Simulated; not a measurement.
# Polymorphs of Y₃Ge

All numbers below come from an electronic-structure code, DFT PBE, scalar-relativistic, plane waves, PAW. All cells share a 420 eV cutoff and Γ-centred k meshes spaced at most about 0.3 Å⁻¹ (about 0.25 or finer for metals, 2π included). No spin polarisation.

Formation energies are uncorrected and refer to the elements' standard structures at the same level.

All energies are static (0 K, no zero-point motion). Larger cells and other orderings weren't all tried, so the list isn't exhaustive.

Invented guesses were relaxed alike, and ends that match in structure were merged. ΔE counts from the first row. Coordination counts Y atoms around Ge (those within 1.25 times the shortest such distance or 1.15 times the sum of covalent radii; a plus sign parts nearer from farther groups). The ends were matched against large subsets of the Crystallography Open Database and the Materials Project, so a missing match doesn't prove that a structure is unreported.

```
#                      reached from           type and space group  atoms  Å³/atom  coordination  ΔE (meV/atom)  gap on mesh (eV)  in databases
1         Cu3Au (L1_2) type (Pm-3m)  Cu3Au (L1_2), Pm-3m (No. 221)      4     25.9         Ge 12              0              0.00      no match
2             Na3As type (P6_3/mmc)      Na3As, P6_3/mmc (No. 194)      8     27.1        Ge 5+6             51              0.00      no match
3  close-packed layers stacked ABCB                P-6m2 (No. 187)      4     28.9          Ge 6            108              0.00      no match
4                 ReO3 type (Pm-3m)     anti-ReO3, Pm-3m (No. 221)      4     42.6          Ge 6            619              0.00      no match
```

The lowest: Space group Pm-3m (No. 221), cubic, a = 4.695 Å. Around Y lie 4 Ge at 3.32 Å and 8 Y at 3.32 Å; around Ge lie 12 Y at 3.32 Å. Its energy over the elements is −0.31 eV/atom. Whether it is stable depends on the other phases of the system, which aren't compared here. An observed structure of this formula, if there is one, may be missing.

Space group Pm-3m (No. 221). a = 4.695 Å, b = 4.695 Å, c = 4.695 Å, α = 90.00°, β = 90.00°, γ = 90.00°
```
atom  site  symmetry       x       y       z
   Y    3c    4/mm.m  0.0000  0.5000  0.5000
  Ge    1a      m-3m  0.0000  0.0000  0.0000
```

The second: Space group P6_3/mmc (No. 194), hexagonal, a = 5.142 Å, c = 9.464 Å. Around Y on a site of symmetry -6m2 lie 3 Ge at 2.97 Å and 6 Y at 3.40 Å; around Y on a site of symmetry 3m lie 1 Ge at 3.08 Å, 7 Y at 3.29–3.40 Å and 3 Ge at 3.40 Å; around Ge lie 5 Y at 2.97–3.08 Å and 6 Y at 3.40 Å. Counting Y atoms around Ge, the first has Ge 12 and the second has Ge 5+6. Cells relaxed within their symmetry can be saddle points.

```
Y Ge
1.0
     5.14167    0.00000    0.00000
    -2.57083    4.45282    0.00000
     0.00000    0.00000    9.46442
Y Ge
6 2
Direct
  0.00000 0.00000 0.25000
  0.00000 0.00000 0.75000
  0.33333 0.66667 0.57492
  0.66667 0.33333 0.07492
  0.33333 0.66667 0.92508
  0.66667 0.33333 0.42508
  0.33333 0.66667 0.25000
  0.66667 0.33333 0.75000
```

Some candidate types were left out of the draw beforehand, so a known form may be missing.
